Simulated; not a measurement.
# LuPt3, single run

The input file (plane waves):

```yaml
crystal:
  lattice:
    - [4.04100713, -0.02943501, -0.05991697]
    - [-0.02943501, 4.17165492, 0.17307513]
    - [-0.05991697, 0.17307513, 4.10385795]
  atoms:
    - { symbol: Pt, position: [0.006198, 0.461358, 0.478182] }
    - { symbol: Pt, position: [0.528488, 0.038949, 0.457216] }
    - { symbol: Pt, position: [0.518476, 0.518293, 0.998126] }
    - { symbol: Lu, position: [0.99507, 0.001653, 0.940486] }
kpoints:
  mp_grid: { grid: [5, 4, 5], shift: [0.5, 0.0, 0.5] }
magnetization:
  spin_polarized: false
scf:
  occupations: { method: fermi_dirac }
  max_iter: 100
hamiltonian:
  pseudopotentials: { kind: paw }
  xc: r2scan
basis:
  ecutwfc: 500
output:
  forces: true
  stres: true
  eigenvalues: true
```

Launch command:

```bash
dft run input.yaml --threads 1 --pin off --max-ram 2560MiB --backend cpu --events-out ev --progress --plain --runs-dir out
```

Origin of the cell: a known structure type with other elements, at an estimated volume, so it need not be a known compound.

Output:

```
Error: YAML parse error: error: line 25 column 3: unknown field `stres`, expected one of write_density, write_potential, write_potential_components, volumetric_format, write_bands, fatbands, populations, hubbard, elf, band_densities, bader, dos, optics, efg, charged_corrections, wannier, polarization, topological_invariants, transmission, current_voltage, crpa, pair_interaction, […]
  --> <input>:25:3
   |
23 | output:
24 |   forces: true
25 |   stres: true
   |   ^ unknown field `stres`, expected one of write_density, write_potential, write_potential_components, volumetric_format, write_bands, fatbands, populations, hubbard, elf, band_densities, bader, dos, optics, efg, charged_corrections, wannier, polarization, topological_invariants, transmission, current_voltage, crpa, pair_interaction, rpa_energy, embedding, core_levels, xc_e […]
26 |   eigenvalues: true
   |
```

What is wrong with this input?

It holds a misspelt key: `output.stress` typed as stres. The input was rejected before any iteration.

The run behind this (4 atoms in its input) lasted 0.03 s of wall time on one thread of Arm Neoverse V1. The host was shared, so the time is rough. The program was a development build.
